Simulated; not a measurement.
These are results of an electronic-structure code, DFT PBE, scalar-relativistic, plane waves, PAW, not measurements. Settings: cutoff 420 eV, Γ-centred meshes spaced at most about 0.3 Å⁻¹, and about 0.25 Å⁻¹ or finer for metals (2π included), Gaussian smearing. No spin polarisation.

Temperature and zero-point effects are left out.

Question: Which of these relaxed structures of Al₃Si₂F is the lowest in energy?
1.

```xyz
6
Lattice="-2.1208 2.1208 6.0341 2.1208 -2.1208 6.0341 2.1208 2.1208 -6.0341" Properties=species:S:1:pos:R:3 pbc="T T T"
Al    0.0000    2.1208    3.0170
Al    2.1208    0.0000    5.7414
Al    2.1208    0.0000    0.2927
Si    0.0000    0.0000    7.6783
Si    0.0000    0.0000    4.3899
F     0.0000    0.0000    0.0000
```

2.

```xyz
12
Lattice="2.8136 0.0000 0.0000 0.0000 7.7048 0.0000 -0.1128 0.0000 9.2883" Properties=species:S:1:pos:R:3 pbc="T T T"
Al    1.0526    5.7805    9.2507
Al    1.0526    1.9243    9.2507
Al    2.5481    5.7786    2.3629
Al    2.5481    1.9262    2.3629
Al    2.5265    0.0000    5.7026
Al    2.5282    3.8524    5.7004
Si    2.3595    0.0000    8.1639
Si    2.5853    3.8524    8.1660
Si    1.1190    5.7789    4.6391
Si    1.1190    1.9259    4.6391
F     2.5530    0.0000    2.3911
F     2.5408    3.8524    2.3893
```

3.

```xyz
6
Lattice="2.0524 1.1850 7.8823 -2.0524 1.1850 7.8823 0.0000 -2.3700 7.8823" Properties=species:S:1:pos:R:3 pbc="T T T"
Al    0.0000    0.0000    0.0000
Al    0.0000    0.0000    9.9727
Al    0.0000    0.0000   13.6743
Si    0.0000    0.0000   17.0258
Si    0.0000    0.0000    6.6212
F     0.0000    0.0000   11.8235
```

Answer: 2. The next of these, cell 3, lies 36 meV/atom higher. Forms: cell 2 Pm; cell 3 R-3m; cell 1 I-4m2. Counting Al or Si atoms around F (for each partner element, those within 1.25 times its shortest distance or 1.15 times the sum of covalent radii, where it is the nearest in units of that sum or under 1.3; the shortest distance is added where it is long for a bond): cell 2 has F 2; cell 3 has F 2; cell 1 has F 4 from 2.1 Å. Origin: cell 1 and cell 3, invented; cell 2, invented, then shaken at random and relaxed again. The lowest form computed isn't among them: it has space group C2/c (No. 15), 18.9 Å³/atom and lies 4 meV/atom below the best shown.

Cells relaxed within their symmetry can be saddle points. Some structure types and database cells were kept out of the candidates from the start, so a known form may be missing.
